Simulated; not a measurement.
Suppose V₃Ga takes space group Fm-3m (No. 225), with V on 8c and 4b; Ga on 4a.

All numbers below come from an electronic-structure code, DFT PBE, scalar-relativistic, plane waves, PAW. Cutoff 420 eV, Γ-centred mesh, Gaussian smearing, no spin polarisation.

Energies over the elements count from the elements' standard structures at the same level, with no fitted energy shifts.

**Question.** Which cell and coordinates does it relax to?

**Answer.**

Space group Fm-3m (No. 225). a = 6.032 Å, b = 6.032 Å, c = 6.032 Å, α = 90.00°, β = 90.00°, γ = 90.00°
```csv
atom,site,symmetry,x,y,z
V,8c,-43m,0.2500,0.2500,0.7500
V,4b,m-3m,0.5000,0.0000,0.0000
Ga,4a,m-3m,0.0000,0.0000,0.0000
```

It has the BiF3 (D0_3) type. V on a site of symmetry -43m has 4 Ga at 2.61 Å, 4 V at 2.61 Å and 6 V at 3.02 Å; around V on a site of symmetry m-3m lie 8 V at 2.61 Å and 6 Ga at 3.02 Å; Ga has 8 V at 2.61 Å and 6 V at 3.02 Å.

**Question.** Where does its energy lie, and is it a metal?

**Answer.** The formation energy is −0.10 eV/atom and the gap on the 14×14×14 mesh of the 4-atom cell is 0 eV (a metal). Whether it is stable depends on the other phases of the system, which aren't compared here.

The last run used Gaussian smearing of 0.10 eV. Trial moments died out on the coarse mesh, so the last step has no spin; another magnetic start might hold. A structure relaxed within its symmetry needn't be a true minimum.

Wall-clock times with 4 atoms in the input, where recorded: PBE single point, 5 s; PBE cell relaxation (3 runs), 2.2 to 16 s each. They ran on one thread of Intel Xeon Platinum 8581C (Emerald Rapids). Launch command: `dft run input.yaml --threads 1 --pin off --max-ram 2560MiB --backend cpu --events-out ev --progress --plain --runs-dir out`. This isn't a like-for-like benchmark. The hosts were shared, and the program was a development build.
